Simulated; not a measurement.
Below is a relaxed structure of TiRu. The cell was found from a structure generator's guess, not taken from experiment.

These are results of DFT PBE, scalar-relativistic, plane waves, PAW, not measurements. Cutoff 420 eV, Γ-centred mesh, Gaussian smearing, no spin polarisation.

```
Ti Ru
1.0
     2.94719    0.00000    0.00000
    -1.47359    2.55234    0.00000
     0.00000    0.00000    4.02531
Ti Ru
1 1
Direct
  0.33333 0.66667 0.50000
  0.00000 0.00000 0.00000
```

The zero of energy is the elements' standard structures at the same level; no fitted shifts are applied.

(1) What space group does it have?

(2) What is its formation energy per atom?

(3) Is it a metal?

(4) From what recipe could a structure generator have reached it?

Results:

(1) P-6m2 (No. 187). Conventional cell: a = 2.947 Å, c = 4.025 Å. Ti has 6 Ru at 2.64 Å and 6 Ti at 2.95 Å; Ru is surrounded by 6 Ti at 2.64 Å and 6 Ru at 2.95 Å.

(2) −0.25 eV/atom. A negative formation energy is needed for stability but isn't enough: competing phases decide.

(3) Yes, bands cross the Fermi level on the 24×24×14 mesh.

(4) One such recipe: close-packed layers stacked AB, next cell at A (P-6m2, No. 187). Other recipes can lead to the same cell.

The last run used a 24×24×14 mesh (in the run's order of axes) for its 2-atom cell and Gaussian smearing of 0.10 eV. A structure relaxed within its symmetry needn't be a true minimum.

Wall times with 2 atoms in the input, where recorded: PBE single point (2 runs), 3.4 to 15 s each; PBE cell relaxation (2 runs), 20 s to 5.1 min each. They ran on one thread of Intel Xeon at 2.5 GHz (Skylake/Cascade Lake). Each time covers all that its run computed. The hosts were shared with other jobs. The program was a development build.
